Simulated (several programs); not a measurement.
# SnGe (honeycomb monolayer) from semi-empirical methods to plane-wave DFT

A free-standing honeycomb monolayer of SnGe, relaxed with r2SCAN in the unnamed code, was computed with several methods. In-plane lattice: a = 4.309 Å, b = 4.309 Å, γ = 120.0°; thickness between the outer nuclei 0.73 Å. Sn has 3 Ge at 2.59 Å; Ge has 3 Sn at 2.59 Å. All values are calculated for a non-magnetic cell, which may be hypothetical.

```
CELL_PARAMETERS angstrom
4.30909 0.00000 0.00000
-2.15454 3.73178 0.00000
0.00000 0.00000 24.60000
ATOMIC_POSITIONS crystal
Sn 0.33333 0.66667 0.31848
Ge 0.66667 0.33333 0.34818
```
Two periodic directions, a and b.

Gaps and times are for a single point on this cell. Times are rough, from shared hosts (AMD EPYC 7R13 Processor; Arm Neoverse V2; NVIDIA H100 80GB HBM3), and each method has its own mesh and cell size. PM6 (MOPAC), PM7 (MOPAC), GFN1-xTB (tblite), GFN2-xTB (tblite) treat a cluster of cells at its zone centre, which samples few k points: where these miss a band edge, the gap comes out too large for that reason alone. Gaps from k meshes are read at a limited set of points (mesh, symmetry points, PBE's band edges), so each method's own least gap may be somewhat smaller. xTB and the PM methods were fitted mostly to molecules, and can miss a solid's gap by electronvolts. Minimal bases can be far off for gaps. Times of the plane-wave ladder aren't listed, since it ran on unlike processors and cards. GLLB-SC's gap includes the derivative discontinuity. d marks a direct gap, i an indirect one (no mark: not told apart).

```
                              method              kind  gap (eV)  atoms computed  processor time
                         PM6 (MOPAC)    semi-empirical      3.16         cluster               –
                         PM7 (MOPAC)    semi-empirical      3.55         cluster               –
                   GFN1-xTB (tblite)     tight binding      0.19         cluster               –
                   GFN2-xTB (tblite)     tight binding      0.24         cluster               –
light PBE (260 eV and a coarse mesh)  light plane-wave    0.21 d               2           3.2 s
              PBE/single zeta (GPAW)       small basis    0.14 i               2               –
                             PBE+SOC         semilocal    0.19 d               2               –
                                 LDA         semilocal    0.21 d               2               –
                                 PBE         semilocal    0.23 d               2               –
                                PBE0            hybrid    0.80 d               2               –
                               HSE06            hybrid    0.34 d               2               –
                              r2SCAN         semilocal    0.26 d               2               –
                      GLLB-SC (GPAW)   model potential      0.50               2               –
                        Hartree-Fock    exact exchange    3.43 d               2               –
                             LC-ωPBE            hybrid    3.23 d               2               –
                           HSE06+SOC            hybrid    0.30 d               2               –
```

Against HSE06 (0.34 eV) and with closed or daggered gaps left aside, the nearest gap at the points sampled is that of HSE06+SOC (-0.04 eV) and the farthest that of PM7 (MOPAC) (+3.21 eV). HSE06 is only a yardstick of convenience, and nearness to it can be luck.

Only the rows marked +SOC include spin-orbit coupling.
